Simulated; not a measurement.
Method: DFT PBE, scalar-relativistic, plane waves, PAW. All cells share a 420 eV cutoff and Γ-centred k meshes spaced about 0.3 Å⁻¹ or finer (0.25 for metals, 2π included). No spin polarisation.

Relaxed forms of KZnI3:

Cell 1.

```
CELL_PARAMETERS angstrom
5.49841 0.00000 0.00000
0.00000 5.49841 0.00000
0.00000 0.00000 7.12902
ATOMIC_POSITIONS crystal
K 0.00000 0.00000 0.92663
Zn 0.50000 0.50000 0.69624
I 0.50000 0.50000 0.06049
I 0.00000 0.50000 0.57927
I 0.50000 0.00000 0.57927
```

Cell 2.

```
CELL_PARAMETERS angstrom
4.22210 2.43763 4.10212
-4.22210 2.43763 4.10212
0.00000 -4.87526 4.10212
ATOMIC_POSITIONS crystal
K 0.44928 0.44928 0.44928
Zn 0.99741 0.99741 0.99741
I 0.84256 0.36042 0.84256
I 0.84256 0.84256 0.36042
I 0.36042 0.84256 0.84256
```

Cell 3.

```
CELL_PARAMETERS angstrom
3.98667 2.30170 4.82883
-3.98667 2.30170 4.82883
0.00000 -4.60341 4.82883
ATOMIC_POSITIONS crystal
K 0.99442 0.99442 0.99442
Zn 0.49378 0.49378 0.49378
I 0.49513 0.81182 0.17375
I 0.17375 0.49513 0.81182
I 0.81182 0.17375 0.49513
```

Their energies and Kohn–Sham gaps, in order of energy:

| row | ΔE (meV/atom) | gap on mesh (eV) |
| --- | --- | --- |
| a | 0 | 3.23 |
| b | 43 | 2.53 |
| c | 106 | none |

Question: Which row belongs to which cell?

Answer: Row a is cell 3, row b is cell 2, row c is cell 1. Counting I atoms around K and Zn (those within 1.25 times the shortest such distance or 1.15 times the sum of covalent radii; a plus sign parts nearer from farther groups): cell 1 (P4mm, 43.1 Å³/atom) has K 8, Zn 1+4; cell 2 (R3m, 50.7 Å³/atom) has K 3+6, Zn 3; cell 3 (R3, 53.2 Å³/atom) has K 6, Zn 3.

Gaps are read on each cell's k mesh and can be smaller between its points; Kohn–Sham gaps at this level usually fall short of measured ones, and a small gap can close altogether. Weakly bound directions are ill-defined at this level, which has no dispersion term (P4mm), and this can change margins and order among such cells. Spin–orbit coupling, which can matter for I, is left out. The zero gap of P4mm may come from the functional, which often closes small gaps. With atoms moved at random, cell 2 went lower on a coarse mesh, which no converged run confirmed. With atoms moved at random, cell 3 came back. Cell 1 had no clear such test and can be a saddle point.

Wall times, where recorded: PBE cell relaxation (3 runs, 5 atoms), 75 s to 9.2 min each on one thread; PBE phonon run, 12 min on 3 threads. They ran on Arm Neoverse V2. Launch command of the longest: `dft run input.yaml --threads 3 --pin off --max-ram 7680MiB --backend cpu --events-out ev --progress --plain --runs-dir out`. The times give a sense of scale, and aren't a controlled comparison. The hosts were shared, and the program was a development build.
